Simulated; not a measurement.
**HfSiO4 (I4_1/amd) at 2 levels of theory**

One geometry, relaxed with PBE; plane waves with PAW potentials, scalar-relativistic. No spin polarisation. Gaps are the least over mesh and band path; pressure is positive in compression.

```cif
data_structure
_symmetry_space_group_name_H-M 'I4_1/amd:1'
_symmetry_Int_Tables_number 141
_cell_length_a 6.6456
_cell_length_b 6.6456
_cell_length_c 6.0138
_cell_angle_alpha 90.000
_cell_angle_beta 90.000
_cell_angle_gamma 90.000
_cell_volume 265.60
loop_
_atom_site_label
_atom_site_type_symbol
_atom_site_symmetry_multiplicity
_atom_site_Wyckoff_symbol
_atom_site_fract_x
_atom_site_fract_y
_atom_site_fract_z
_atom_site_occupancy
Hf1 Hf 4 a 0.00000 0.00000 0.00000 1
Si1 Si 4 b 0.00000 0.00000 0.50000 1
O1 O 16 h 0.50000 0.31579 0.81888 1
```

| level | cutoff (eV) | k mesh | gap (eV) | pressure (GPa) |
| --- | --- | --- | --- | --- |
| PBE | 420 | 6×6×6 | 5.31 | 0.0 |

Problem. What comes out on the same cell with r2SCAN?

Solution.
```csv
level,cutoff (eV),k mesh,gap (eV),pressure (GPa)
r2SCAN,500,6×6×6,5.87,-6.3
```

Spin-orbit coupling matters for the bands of heavy elements and is left out.

The cell was reached from a generator's guess, though it ends in a space group that the part of the Crystallography Open Database at hand lists for this formula.

Wall time of the runs with 12 atoms in the input, where recorded: PBE cell relaxation (2 runs), 38 to 44 s each; PBE single point, 76 s; r2SCAN single point, 1.9 min. They ran on one thread of Intel Xeon Platinum 8488C (Sapphire Rapids). The times give a sense of scale, and aren't a controlled comparison. The hosts were shared, so the times are rough. The program was a development build.
